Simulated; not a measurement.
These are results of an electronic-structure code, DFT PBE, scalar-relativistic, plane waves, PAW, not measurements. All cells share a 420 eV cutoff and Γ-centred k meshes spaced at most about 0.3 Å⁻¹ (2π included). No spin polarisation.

Temperature and zero-point effects are left out.

Compare these two cells of SnPb2O3, each relaxed at this level.

A.

```
Sn Pb O
1.0
     3.98539    0.00000    0.00000
     0.00000    3.98539    0.00000
     0.00000    0.00000   16.39074
Sn Pb O
2 4 6
Direct
  0.50000 0.00000 0.91636
  0.00000 0.50000 0.08364
  0.50000 0.00000 0.22628
  0.50000 0.00000 0.57425
  0.00000 0.50000 0.42575
  0.00000 0.50000 0.77372
  0.50000 0.50000 0.84831
  0.50000 0.50000 0.15169
  0.50000 0.50000 0.50000
  0.00000 0.00000 0.84831
  0.00000 0.00000 0.15169
  0.00000 0.00000 0.50000
```

B.

```
Sn Pb O
1.0
     3.98710    0.00000    0.00000
     0.00000    3.98710    0.00000
     0.00000    0.00000   16.40800
Sn Pb O
2 4 6
Direct
  0.00000 0.50000 0.74131
  0.50000 0.00000 0.25869
  0.00000 0.50000 0.07409
  0.00000 0.50000 0.40125
  0.50000 0.00000 0.92591
  0.50000 0.00000 0.59875
  0.00000 0.00000 0.67333
  0.00000 0.00000 0.00000
  0.00000 0.00000 0.32667
  0.50000 0.50000 0.67333
  0.50000 0.50000 0.00000
  0.50000 0.50000 0.32667
```

Question: Which placement of the atoms is lower in energy, and by how much?

Answer: They are level within the accuracy (2 meV/atom apart, with A the lower in these runs). The two share one framework of sites and differ in which element sits where. A has space group P4/nmm (No. 129), 21.7 Å³/atom and a gap of 1.22 eV on its mesh; B has space group P4/nmm (No. 129), 21.7 Å³/atom and a gap of 1.13 eV. Counting O atoms around Pb and Sn (those within 1.25 times the shortest such distance or 1.15 times the sum of covalent radii), A and B both have Sn 4, Pb 4. Both come from invented guesses. Shaken at random and relaxed again, A came back. Shaken at random and relaxed again, B came back. The lowest form computed isn't among them: it has space group P4mm (No. 99), 21.3 Å³/atom and lies 7 meV/atom below the best shown.

No dispersion correction is applied, so the spacing and binding between layers, chains or molecules are poorly described (P4/nmm at 21.7 Å³/atom), and this can change margins and order among such cells. Spin–orbit coupling, which can matter for Pb, is left out. Kohn–Sham gaps at this level usually fall short of measured ones. The missing spin–orbit coupling can work the other way here.
